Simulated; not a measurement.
Level of theory: DFT PBE, scalar-relativistic, plane waves, PAW. All cells share a 420 eV cutoff and Γ-centred k meshes spaced at most about 0.3 Å⁻¹ (about 0.25 or finer for metals, 2π included). No spin polarisation.

Each guess is relaxed in cell and atoms at zero pressure, on a coarse mesh first where it starts far from rest and then on a converged one. The steps can't lower the symmetry of the start, but it can rise. Energies are static (0 K, no zero-point motion).

Two unrelaxed guesses for Al2GaSb3:

A.

```yaml
crystal:
  lattice:
    - [3.89282, 0.00000, 0.00000]
    - [0.00000, 3.89282, 0.00000]
    - [0.00000, 0.00000, 8.53956]
  atoms:
    - { symbol: Al, position: [0.00000, 0.50000, 0.73723] }
    - { symbol: Al, position: [0.50000, 0.00000, 0.26277] }
    - { symbol: Ga, position: [0.00000, 0.00000, 0.00000] }
    - { symbol: Sb, position: [0.50000, 0.50000, 0.00000] }
    - { symbol: Sb, position: [0.00000, 0.50000, 0.37740] }
    - { symbol: Sb, position: [0.50000, 0.00000, 0.62260] }
```

B.

```yaml
crystal:
  lattice:
    - [-2.02095, 2.02095, 8.57415]
    - [2.02095, -2.02095, 8.57415]
    - [2.02095, 2.02095, -8.57415]
  atoms:
    - { symbol: Al, position: [0.58333, 0.08333, 0.50000] }
    - { symbol: Al, position: [0.91667, 0.41667, 0.50000] }
    - { symbol: Ga, position: [0.25000, 0.75000, 0.50000] }
    - { symbol: Sb, position: [0.83333, 0.83333, 0.00000] }
    - { symbol: Sb, position: [0.50000, 0.50000, 0.00000] }
    - { symbol: Sb, position: [0.16667, 0.16667, 0.00000] }
```

Task: Which guess leads to the lower structure, and by how much?

Result: B ends lower, by 0.32 eV/atom. A: P-4m2 at 21.6 Å³/atom → P-4m2 at 23.4 Å³/atom; B: I-4m2 at 23.3 Å³/atom → I-4m2 at 30.1 Å³/atom. Counting Sb atoms around Al and Ga (those within 1.25 times the shortest such distance or 1.15 times the sum of covalent radii, 1.27 where that leaves under three; a plus sign parts nearer from farther groups), the end of A has Al 5+2, Ga 4+4 and the end of B has Al 4, Ga 4. End of A. Conventional cell: a = 4.119 Å, c = 8.279 Å. Al is surrounded by 5 Sb at 2.91–2.94 Å, 2 Ga at 3.22 Å and 2 Sb at 3.22 Å; Ga has 4 Sb at 2.91 Å, 4 Al at 3.22 Å and 4 Sb at 3.55 Å; Sb on a site of symmetry -4m2 has 4 Ga at 2.91 Å, 4 Al at 3.22 Å and 4 Sb at 3.55 Å; 1 more site not described. End of B. Conventional cell: a = 4.400 Å, c = 18.660 Å. Around Al lie 4 Sb at 2.69–2.70 Å; Ga has 4 Sb at 2.69 Å; Sb on a site of symmetry -4m2 is surrounded by 4 Al at 2.70 Å; 1 more site not described.

Ends held by symmetry can be saddle points. Neither end is the lowest form computed: that has Al and Ga ordered on zinc blende sites, space group P3m1 (No. 156) and lies 1 meV/atom below the better end. Spin–orbit coupling, which can matter for Sb, is left out. Some candidate types were left out of the draw beforehand, so a known form may be missing.
